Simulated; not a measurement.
Level of theory: DFT PBE, scalar-relativistic, plane waves, PAW. All cells share a 420 eV cutoff and Γ-centred k meshes spaced about 0.3 Å⁻¹ or finer (0.25 for metals, 2π included). Collinear spin in cells that started with moments and kept them past the coarse steps, no spin elsewhere.

These are static total energies at zero pressure. All come from trial cells, and lower structures may exist.

Question: These unrelaxed guesses for RuAuCl4 are each relaxed within their symmetry. Order them by the energy at which they end, lowest first.
A.

```
Ru Au Cl
1.0
     5.29464    0.00000    0.00000
     0.00000    5.29464    0.00000
     0.00000    0.00000    5.29464
Ru Au Cl
1 1 4
Direct
  0.00000 0.00000 0.50000
  0.50000 0.50000 0.50000
  0.50000 0.00000 0.50000
  0.50000 0.50000 0.00000
  0.00000 0.00000 0.00000
  0.00000 0.50000 0.50000
```

B.

```
Ru Au Cl
1.0
     3.63177    0.00000    0.00000
    -1.81589    3.14521    0.00000
     0.00000    0.00000   12.99392
Ru Au Cl
1 1 4
Direct
  0.00000 0.00000 0.00000
  0.00000 0.00000 0.50000
  0.33333 0.66667 0.12500
  0.33333 0.66667 0.62500
  0.66667 0.33333 0.37500
  0.66667 0.33333 0.87500
```

C.

```
Ru Au Cl
1.0
     4.29063   -4.34606    0.00000
     4.29063    4.34606    0.00000
     0.00000    0.00000    4.03330
Ru Au Cl
1 1 4
Direct
  0.50000 0.50000 0.50000
  0.00000 0.00000 0.00000
  0.19841 0.19841 0.50000
  0.80159 0.80159 0.50000
  0.69764 0.30236 0.00000
  0.30236 0.69764 0.00000
```

Answer: C (ends in Cmmm, 0 meV/atom), B (ends in P-3m1, 159 meV/atom), A (ends in P4/mmm, 0.31 eV/atom).

Weakly bound directions are ill-defined at this level, which has no dispersion term (Cmmm, P-3m1), and this can change margins and order among such cells. Spin–orbit coupling, which can matter for Au, is left out. Another magnetic order may lie lower. With atoms moved at random, Cmmm (by 106 meV/atom) fell into a lower structure. Without a clear test, and held by symmetry: P-3m1 and P4/mmm. Some types were kept out of the candidates beforehand, so the set may lack a known form.

Cost: 6 of the runs behind this (PBE cell relaxation; inputs of 6 atoms) needed 22 s to 4.7 min of wall time each (median 70 s), on one thread of Intel Xeon Platinum 8559C (Emerald Rapids). Launch command: `dft run input.yaml --threads 1 --pin off --max-ram 2560MiB --backend cpu --events-out ev --progress --plain --runs-dir out`. The hosts were shared, and the program was a development build.
